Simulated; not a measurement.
All numbers below come from DFT PBE, scalar-relativistic, plane waves, PAW. All cells share a 420 eV cutoff and Γ-centred k meshes spaced at most about 0.3 Å⁻¹ (about 0.25 or finer for metals, 2π included). No spin polarisation.

These are static total energies at zero pressure.

Question: Order these relaxed structures of Lu3As2Pb3 by energy, lowest first, with the energy over the lowest of them.
A. Space group R-3m (No. 166), trigonal, a = 6.192 Å, c = 20.569 Å. Around Lu on a site of symmetry 3m lie 1 As at 2.66 Å, 1 Lu at 3.34 Å, 6 Pb at 3.52 Å, 3 As at 3.68 Å and 3 Lu at 3.98 Å; Lu on a site of symmetry -3m has 6 As at 3.69 Å, 6 Pb at 3.87 Å and 6 Lu at 3.98 Å; As has 1 Lu at 2.66 Å, 3 Pb at 3.10 Å and 6 Lu at 3.68–3.69 Å; Pb has 4 Pb at 3.10 Å, 2 As at 3.10 Å, 4 Lu at 3.52 Å and 2 Lu at 3.87 Å.
B. Space group Pmmm (No. 47), orthorhombic, a = 4.313 Å, b = 5.441 Å, c = 8.712 Å. Lu on its first site is surrounded by 4 Pb at 3.02 Å, 4 As at 3.37 Å and 4 Lu at 3.47 Å; around Lu on its second site lie 4 As at 3.20 Å and 8 Pb at 3.47–3.53 Å; As is surrounded by 2 Lu at 2.94 Å, 4 Lu at 3.20–3.37 Å and 6 Pb at 3.47–3.60 Å; Pb on a site of symmetry mm2 has 2 Lu at 3.02 Å, 2 Pb at 3.11 Å, 4 Lu at 3.45–3.53 Å and 4 As at 3.47 Å; 2 more sites not described.

Answer: B (0 meV/atom), A (334 meV/atom). Counting Lu or Pb atoms around As (for each partner element, those within 1.25 times its shortest distance or 1.15 times the sum of covalent radii, where it is the nearest in units of that sum or under 1.3; a plus sign parts groups by distance over the sum of covalent radii): B has As 6; A has As 1+3. Both come from invented guesses.

These runs have no spin–orbit coupling, which can matter for Pb. In Pmmm, R-3m an odd number of electrons in the primitive cell allows no gap without spin; a larger cell or a magnetic state could open one. Cells relaxed within their symmetry can be saddle points. Some structure types and database cells were kept out of the candidates from the start, so a known form may be missing.
